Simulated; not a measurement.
## Is this TiMo structure a true minimum?

It was reached by relaxing an invented guess, and it needn't be the stable form of this composition.

The calculation used an electronic-structure code, DFT PBE, scalar-relativistic, plane waves, PAW. Plane waves to 420 eV, a k mesh through Γ of 18×18×18 on the computed 2-atom cell and Gaussian smearing (0.10 eV); no spin polarisation.

The cell below (2 atoms, space group Pm-3m (No. 221)) is relaxed within its symmetry.

```yaml
crystal:
  lattice:
    - [3.16491, 0.00000, 0.00000]
    - [0.00000, 3.16491, 0.00000]
    - [0.00000, 0.00000, 3.16491]
  atoms:
    - { symbol: Ti, position: [0.50000, 0.50000, 0.50000] }
    - { symbol: Mo, position: [0.00000, 0.00000, 0.00000] }
```

For the test a repeat of it with 4 atoms (edges 3.16, 3.16, 6.33 Å) was strained at random (σ = 1.5 % a component), the atoms were moved at random (σ = 0.10 Å), and all was relaxed again on a coarse 8×8×4 mesh (in the run’s order of axes) with 0.20 eV smearing, with no symmetry imposed.

**Question.** Does it come back?

**Answer.** It returns, within 1 meV/atom of the unmoved cell on that mesh and with the same symmetry when read at 0.1 Å (P-1 at 0.01 Å, so small strains and shifts remain). No instability shows in this cell; modes of other wave vectors, which need another repeat, aren't tested.

Wall time of the runs, where recorded: PBE single point (4 atoms), 4.4 s; PBE cell relaxation (2 runs, 2 to 4 atoms), 31 s to 2.5 min each. They ran on one thread of Arm Neoverse V1. This isn't a like-for-like benchmark. The hosts were shared, so the times are rough. The program was a development build.
